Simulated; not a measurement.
# Structure relaxation of CaCd2Sb2

Method: DFT PBE, scalar-relativistic, plane waves, PAW. Cutoff 420 eV, Γ-centred k mesh, Gaussian smearing, no spin polarisation in the final step.

The start puts CaCd2Sb2 on the sites of a reported CaFe2P2 cell (I4/mmm, No. 139), with Cd in place of Fe, Sb in place of P, at a guessed volume.

```xyz
5
Lattice="-2.3714 2.3714 6.1422 2.3714 -2.3714 6.1422 2.3714 2.3714 -6.1422" Properties=species:S:1:pos:R:3 pbc="T T T"
Ca    0.0000    0.0000    0.0000
Cd    0.0000    2.3714    3.0711
Cd    2.3714    0.0000    3.0711
Sb    0.0000    0.0000    4.4752
Sb    0.0000    0.0000    7.8092
```

Steps on the 6×6×6 mesh (5 atoms). 10 of 10 steps are shown, and the free energy counts from the last. Trial steps that were taken back and renewals of the plane-wave basis can be among the rows.

| step | ΔF (meV/atom) | V (Å³/atom) | P (GPa) | largest force component (eV/Å) |
| --- | --- | --- | --- | --- |
| 1 | 252.6 | 27.63 | 7.03 | 2.124 |
| 2 | 125.3 | 29.15 | 1.70 | 0.158 |
| 3 | 85.0 | 29.77 | 0.17 | 0.022 |
| 4 | 45.3 | 29.61 | -0.40 | 0.118 |
| 5 | 13.9 | 29.01 | -0.47 | 0.063 |
| 6 | 9.1 | 28.50 | 0.01 | 0.007 |
| 7 | 3.9 | 28.50 | 0.38 | 0.011 |
| 8 | 0.9 | 28.81 | -0.26 | 0.016 |
| 9 | 0.0 | 28.55 | -0.09 | 0.016 |
| 10 | 0.0 | 28.55 | -0.10 | 0.016 |

A final relaxation ran on a 12×12×12 mesh. The relaxed crystal, I4/mmm (No. 139):

```cif
data_structure
_symmetry_space_group_name_H-M 'I4/mmm'
_symmetry_Int_Tables_number 139
_cell_length_a 4.3996
_cell_length_b 4.3996
_cell_length_c 14.8265
_cell_angle_alpha 90.000
_cell_angle_beta 90.000
_cell_angle_gamma 90.000
_cell_volume 287.00
loop_
_atom_site_label
_atom_site_type_symbol
_atom_site_symmetry_multiplicity
_atom_site_Wyckoff_symbol
_atom_site_fract_x
_atom_site_fract_y
_atom_site_fract_z
_atom_site_occupancy
Ca1 Ca 2 a 0.00000 0.00000 0.00000 1
Cd1 Cd 4 d 0.00000 0.50000 0.25000 1
Sb1 Sb 4 e 0.00000 0.00000 0.38788 1
```

```yaml
Volume_per_atom: 28.70 Å³
Density: 5.88 g/cm³
Energy_over_the_elements: -0.32 eV/atom
Gap_on_the_12×12×12_mesh: 0 eV (a metal)
```

Formation energies are uncorrected and refer to the elements' standard structures at the same level.

The final run used a 12×12×12 mesh on its 5-atom cell and 0.10 eV smearing. For metals, differences of a few meV/atom aren't resolved. Spin–orbit coupling is left out.

A structure relaxed within its symmetry needn't be a true minimum.

Cost: 3 runs of about 5.6 core-minutes in all, on Arm Neoverse V2 (shared hosts).